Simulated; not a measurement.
```yaml
crystal:
  lattice:
    - [3.6443333598, 0.0, 0.0]
    - [-1.8221666799, 3.1560852694, 0.0]
    - [0.0, 0.0, 5.8790660804]
  atoms:
    - { symbol: Au, position: [0.0, 0.0, 0.0] }
    - { symbol: Sb, position: [0.3333333333, 0.6666666667, 0.252] }
    - { symbol: Sb, position: [0.6666666667, 0.3333333333, 0.748] }
basis:
  ecutwfc: 420
  ecutrho_ratio: 4
kpoints:
  mp_grid: { grid: [10, 10, 6] }
hamiltonian:
  xc: pbe
scf:
  occupations: { method: gaussian, width: 0.05 }
output:
  forces: true
  stress: true
  eigenvalues: true
relax:
  f_tol: 0.01
  max_steps: 60
  cell: { stress_tol: 0.04 }
```

Q: What does this input ask for?

A: It asks for a full relaxation of cell and atoms of AuSb2 with PBE (scalar-relativistic), a cutoff of 420 eV (density cutoff 4 times that), a Γ-centred 10×10×6 mesh and Gaussian smearing of 0.05 eV, without spin polarisation. Stop at forces under 0.01 eV/Å and stress under 0.04 GPa, or after 60 steps. Forces, stress and eigenvalues are wanted.

Q: How large is the problem?

A: 49 valence electrons, 1475 plane waves at Γ (in the final cell), 12 symmetry operations and 72 irreducible k-points; it took 79 SCF iterations in all.

Launched as:
```sh
dft run input.yaml --threads 2 --pin off --max-ram 2662MiB --backend cpu --events-out ev --progress --plain --runs-dir out
```

Q: About how long does the run take on 2 threads of Arm Neoverse V2, on a shared host, and how much memory does it need?

A: About 44 s, with a peak of 0.45 GiB.

The start was a prototype's sites filled with these elements. The Crystallography Open Database lists the compound in space groups Pa-3, Fm-3m, so this is a trial structure.
